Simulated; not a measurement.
## Zr$_{2}$F$_{3}$ (P-3m1)

Method: DFT PBE, scalar-relativistic, plane waves, PAW.

Settings: cutoff 420 eV, Γ-centred mesh 12×12×4 on the computed 5-atom cell, Gaussian smearing of 0.10 eV; no spin polarisation.

The structure is relaxed at this level of theory with its symmetry kept, and needn't be the ground state of this composition.

```
Zr F
1.0
     3.00452    0.00000    0.00000
    -1.50226    2.60199    0.00000
     0.00000    0.00000    9.85054
Zr F
2 3
Cartesian
  1.5023 0.8673 7.9427
  0.0000 1.7347 1.9079
  0.0000 0.0000 0.0000
  1.5023 0.8673 3.3737
  0.0000 1.7347 6.4769
```

Formation energy from the elements' standard states (uncorrected)?

-2.245 eV/atom.

Kohn–Sham band gap?

none (metal).

Density of states at the Fermi level?

2.7 states/eV per cell.

Orbital (Löwdin) character within 0.5 eV of the Fermi level?

Zr 4d 80 %, Zr 5s 9 %.

Bader charge by site (e)?

Zr (2 in the cell) 1.17, F (1 in the cell) -0.86, F (2 in the cell) -0.74.

The cell holds layers, chains or molecules and no dispersion correction was added, so their binding is poorly described.

The cell was found from a structure generator's guess, not taken from experiment. Löwdin shares on free-atom orbitals overweight diffuse shells.

Wall times with 5 atoms in the input, where recorded: PBE single point, 2.1 min; PBE cell relaxation, 3.4 min. They ran on one thread of Intel Xeon at 2.5 GHz (Skylake/Cascade Lake). This isn't a like-for-like benchmark. The hosts were shared, so the times are rough. The program was a development build.
